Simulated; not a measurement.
Input and output for Te (triangular monolayer): DFT, PBE, all-electron PAW with datasets made for the crystal, scalar-relativistic.

The layer was relaxed from a prototype, whose stability wasn't tested.

Command: `dft run input.yaml --threads 2 --pin off --max-ram 4096MiB --backend cpu --events-out ev --progress --plain --runs-dir out` It took 1.5 s on 2 threads of Arm Neoverse V2 (shared host), peak memory 0.33 GiB.

```yaml
crystal:
  lattice:
    - [3.171704636, 0.0, 0.0]
    - [-1.585852318, 2.7467767881, 0.0]
    - [0.0, 0.0, 16.0]
  atoms:
    - { symbol: Te, position: [0.0, 0.0, 0.5] }
kpoints:
  mp_grid: { grid: [15, 15, 1] }
scf:
  occupations: { method: fermi_dirac, width: 0.05 }
hamiltonian:
  xc: pbe
  pseudopotentials: { kind: all_electron, datasets: crystal }
output:
  forces: true
  stress: true
  eigenvalues: true
  efg: { contact_densities: true }
efield:
  axis: 3
  amplitude: 0
  dipole_correction: true
```

Output:

```
hamiltonian.pseudopotentials.datasets: crystal makes datasets for this crystal and solves the spheres of its atoms anew in each pass: cutoff 120.0 eV, the density's 720.0 eV; for an error of 0.50 meV an atom under PBE, 0.5 meV for the cell; an energy difference from a run of another recipe may be off by several times the error for the cell, under r2SCAN by more, where some 0.1 meV an atom stays at smaller errors; Te in spheres of 1.376 Å, 6 of its electrons in bands, 10 on its site; only band paths and densities of states list, in semicore columns, the levels of the semicore shells that are solved separately: 4d of Te
Te: output.efg is read without spin–orbit coupling, which moves field gradients at and beside such atoms by some per cent and up to a factor of two; PAW files take it under magnetization.noncollinear and magnetization.spin_orbit
Engine: dft
Pseudopotentials: kind: all_electron
Pseudopotential: Te, paw, valence charge 16, recommended cutoff 120 eV (normal), crystal/all_electron/pbe/scalar/gaussian/Te, Koelling and Harmon's equation, gaussian nucleus
Functional definition: PBE
  parameter kappa = 0.804
  parameter beta = 0.06672455060314922
  exchange = pbe_x(kappa = kappa, mu = beta*pi^2/3)
  correlation = pbe_c(beta = beta)
Crystal: 1 atoms, lattice volume = 139.391 Å³
Basis set: ecut = 120 eV, 419 PW (Γ), exchange–correlation on 30×30×144 points (8 copies of the dense FFT grid, shifted against one another)
Bands: 7, of which v1, the nominal top of the filled ones, is band 3 counted from 1 (2 counted from 0)
Symmetry: 12 space group operations
k-points: 27 of 225
Non-local potential: Te, projectors of the file, l = 0: 1, l = 1: 2
PAW form: soft (Blöchl's): semilocal exchange-correlation on the pseudo side does not see the compensation charge
PAW one-centre angular grid: Te, 110 points (default); XC on its mesh's 1857 points in the sphere
Initial density: superposition of atomic densities (neutral atoms: chi_scale 0, normalization atom)
Initial wavefunctions: pseudopotential atomic-orbital guess
Functional: x = pbe(κ = 0.804, μ = 0.2195149727645171), c = pbe(β = 0.06672455060314922)
iter 1 solved again at ethr=1.94e-3 eV; its pass at ethr=1.00e-1 eV (dr2=1.16e-1 eV) is discarded
SCF iter   1: F=—  HF=-184883.920827 eV  |F-HF|=—  |Δ(HF+E_count)|=         —  Δρ=7.91e-3  dr2=1.08e-1  ethr=1.94e-3  p=0.000 e·Å  D=4.29e-15 V/Å  ΔV_dip=-0.00 eV  dr2_dipole=1.88e-29  V_vac-E_F(+/−)=5.23/5.23 eV  ⟨swp⟩=6.9  Hψ=1661  notcnv=0
efield: sawtooth ramp at fractional position 0.9500 (placed from the atoms, in the widest stretch of the axis that holds none; the zero of the levels goes with the place), width 0.1000; the density the first Hamiltonian is built on has a dipole p = 0.000 e·Å; the dipole correction subtracts the counter field D = 4.29e-15 V/Å, which shifts the + side's vacuum level by -0.00 eV against the − side's; the planar-averaged density in the ramp window peaks in size at 1.6e-6 e/Å³
preconditioner: auto → LDOS  [metal: Δε(μ)=0.099 eV  Ē_g=10.417 eV  σ=0.050 eV  W_gap=0.44  n_scr=8 (ndim 8)  ℏωp=7.7 eV  f_vac=0.666  D(μ)=1.25/eV (n_scr^D=6)  β→1.0]
SCF iter   2: F=—  HF=-184883.896811 eV  |F-HF|=—  |Δ(HF+E_count)|=   2.40e-2  Δρ=4.57e-3  dr2=3.03e-2  ethr=1.79e-3  p=-0.000 e·Å  D=-6.10e-14 V/Å  ΔV_dip=0.00 eV  dr2_dipole=2.72e-26  V_vac-E_F(+/−)=5.42/5.42 eV  ⟨swp⟩=3.7  Hψ=505  notcnv=0
iter 3 solved again at ethr=1.31e-5 eV; its pass at ethr=5.04e-4 eV (dr2=7.87e-4 eV) is discarded
SCF iter   3: F=—  HF=-184883.893248 eV  |F-HF|=—  |Δ(HF+E_count)|=   3.56e-3  Δρ=6.33e-4  dr2=7.88e-4  ethr=1.31e-5  p=0.000 e·Å  D=4.54e-12 V/Å  ΔV_dip=-0.00 eV  dr2_dipole=1.20e-22  V_vac-E_F(+/−)=5.37/5.37 eV  ⟨swp⟩=2.0  Hψ=898  notcnv=0
SCF iter   4: F=—  HF=-184883.893404 eV  |F-HF|=—  |Δ(HF+E_count)|=   1.56e-4  Δρ=2.70e-4  dr2=1.32e-4  ethr=1.31e-5  p=-0.000 e·Å  D=-3.68e-10 V/Å  ΔV_dip=0.00 eV  dr2_dipole=7.74e-19  V_vac-E_F(+/−)=5.39/5.39 eV  ⟨swp⟩=2.7  Hψ=346  notcnv=0  defer=1
SCF iter   5: F=—  HF=-184883.893447 eV  |F-HF|=—  |Δ(HF+E_count)|=   4.28e-5  Δρ=4.15e-5  dr2=2.57e-6  ethr=2.20e-6  p=0.000 e·Å  D=6.65e-8 V/Å  ΔV_dip=-0.00 eV  dr2_dipole=2.63e-14  V_vac-E_F(+/−)=5.41/5.41 eV  ⟨swp⟩=3.2  Hψ=384  notcnv=0
SCF iter   6: F=—  HF=-184883.893452 eV  |F-HF|=—  |Δ(HF+E_count)|=   4.46e-6  Δρ=6.51e-6  dr2=1.78e-7  ethr=4.28e-8  p=0.000 e·Å  D=2.95e-8 V/Å  ΔV_dip=-0.00 eV  dr2_dipole=1.42e-15  V_vac-E_F(+/−)=5.41/5.41 eV  ⟨swp⟩=2.6  Hψ=302  notcnv=0
SCF iter   7: F=-184883.893452 eV  HF=-184883.893452 eV  |F-HF|=6.43e-9  |Δ(HF+E_count)|=   4.76e-7  Δρ=1.19e-6  dr2=3.21e-9  ethr=2.97e-9  p=0.000 e·Å  D=1.58e-8 V/Å  ΔV_dip=-0.00 eV  dr2_dipole=2.36e-15  V_vac-E_F(+/−)=5.42/5.42 eV  ⟨swp⟩=3.0  Hψ=351  notcnv=0
SCF 1 converged in 7 iterations: F = -184883.893468 eV  dr2 = 3.21e-9
  Residual-converged pass: ⟨swp⟩=3.9  Hψ=385  notcnv=0  max |occ|·‖R‖ = 3.7e-6 eV (tolerance 3.7e-6 eV)  dr2=3.46e-9  dr2_onsite=1.96e-9  max |Δocc| = 1.7e-9
  greatest PAW one-centre occupation: 0.810 electrons in one spin orbital (limit 2), on the Te atom at site 0 (counted from 0), in its partial waves of l = 0
SCF converged after 7 iterations
Free energy (F): -184883.893468 eV
Harris-Foulkes:  -184883.893468 eV  (|F-HF|=6.43e-9)
Internal energy: -184883.877119 eV  (E = F + TS)
E sigma→0 (E₀):  -184883.885293 eV
Entropy (-TS):   -0.016349 eV (-16.349 meV/atom)
Past the cutoff: the bands carry plane waves up to 1.75 times it, of which those up to 1.5 times it add -0.000940 eV an atom, each by itself; the spheres take 0.000508 eV an atom off the energy for waves past 1.75 times it
By the cutoff:   a pressure is off by up to 0.005 GPa (1.2 times the spheres' own share and the shells' term, over an atom's volume, and 0.004 GPa: a bound that held against runs at twice the plane waves)
Past the cutoffs: a stress includes 0.0001 GPa for waves and charges beyond them, in addition to the slope of what the spheres take
In the spheres:  the bands' charges fall short by 9.7e-7 e at most (sound up to 1e-3), those of shells solved beside the bands by 3.0e-7 e (sound up to 5e-4)
Fermi energy:    -1.621457 eV
Dipole field:    D = -0.000000 V/Å  (p = -0.000000 e·Å, saw-weighted, corrected)
Work function:   Φ+ = 5.4156 eV   Φ− = 5.4156 eV
Levels:          The Fermi level and band energies are counted from a zero that moves with the ramp; work functions are not
--- Per-component energies (eV) ---
  E_band       = -39.824275
  E_kinetic    = 74.194565
  E_local      = -6666.891389  (includes V_loc(G=0)·N_el)
  E_nonlocal   = 8.520961
  E_hartree    = 3197.527628
  E_xc         = -85.347103
  E_vxc        = -98.698903  (∫ρ·V_xc dr)
  E_paw        = -187395.472990  (= ΣΔE_a)
  E_vpaw       = -4639.300382  (= ΣTr[D̂ρ^β])
  E_efield     = 0.000000  (sawtooth field / dipole correction)
  E_vefield    = 0.000000  (∫n·V_field dr)
  E_ewald      = 1096.298369
  E_smearing   = -0.016349  (= −TS)
  E_closure    = 4887.292840  (closes the sum)
  Σ components = -184883.893468   (vs F -184883.893468, Δ=0.00e0)
  The terms above E_closure are by the made datasets' own strengths, without shells solved beside the bands.
--- Forces (eV/Å), atoms counted from 1 ---
  atom   1  Te    -0.00000000     0.00000000    -0.00000004
  max |Σ_I F_I| component: 4.40e-8 eV/Å
--- Stress (GPa, compression-positive) ---
        0.016975      -0.000000      -0.000000
       -0.000000       0.016975      -0.000000
       -0.000000      -0.000000      -0.000310
  P = ⅓ Tr σ = 0.0112 GPa (0.112 kbar)
  It holds what live shells' own plane waves past their cutoff add
--- PAW observables at the nuclei: V_zz in 10²¹ V/m², potentials from the cell's mean, atoms counted from 1 ---
  atom   1  Te V_zz =   -71.760489   η = 0.0000   by run symmetry: allowed
            electrostatic potential = -8635.140204 V   contact ρ = 1468626.197334 e/Å³
--- Band table (eV; the first three rows and the last of 27) ---
  k-point 0: bands = ["-14.6037", "-4.7222", "2.3486", "3.0078", "3.0078"]
  k-point 1: bands = ["-14.5202", "-4.6405", "2.3042", "2.4394", "2.8007"]
  k-point 2: bands = ["-14.2707", "-4.3983", "0.7355", "2.2888", "2.6959"]
  k-point 26: bands = ["-10.6412", "-5.2782", "-5.2782", "-1.2104", "5.0611"]
```

Spin–orbit coupling is left out, which matters for the heavy atoms.
